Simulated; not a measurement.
## Calculated field gradients at the nuclei for SnS2

The cell is a structure deposited in the COD whose atoms were relaxed with PBE, the cell held.

```
Sn S
1.0
     3.60500    0.00000    0.00000
    -1.80250    3.12202    0.00000
     0.00000    0.00000    5.46000
Sn S
1 2
Direct
  0.00000 0.00000 0.00000
  0.66667 0.33333 0.72870
  0.33333 0.66667 0.27130
```

Atoms are numbered from 1 in the order listed; like atoms form one site, named after its first atom.

All values are calculated (DFT, PBEsol, plane waves and PAW, scalar-relativistic, 420 eV cutoff, Γ-centred 14×14×8 k-points, Fermi–Dirac smearing 0.02 eV), not measured.

Conventions: |V_zz| ≥ |V_yy| ≥ |V_xx|, η = (V_xx − V_yy)/V_zz, C_Q = eQV_zz/h. Directions are in the Cartesian axes of the cell vectors above, for the atom listed; none is given where the gradient is under 0.02 or η is above 0.95.

```tsv
site	first atom	first shell	V_zz (10²¹ V/m²)	η	direction of V_zz (x, y, z)
Sn	1	6 S at 2.55 Å	0.81	0.00	0.00 0.00 1.00
S	2	3 Sn at 2.55 Å	-3.39	0.00	0.00 0.00 1.00
```

An axis of threefold or higher order runs through Sn and S, so V_zz lies along it and η is zero.

Without spin–orbit coupling (the program notes it for Sn) the gradients can shift by some per cent, and by up to a factor of two, as the program warns.

Timing: the run behind this (3 atoms in its input) needed 7 s (wall time) on one thread of Intel Xeon 6975P-C (Granite Rapids), with a peak memory of 0.55 GiB. Command: `dft run input.yaml --threads 1 --pin off --max-ram 3072MiB --backend cpu --events-out ev --progress --plain --runs-dir out`. The host was shared, so the time is rough. The program was a development build.
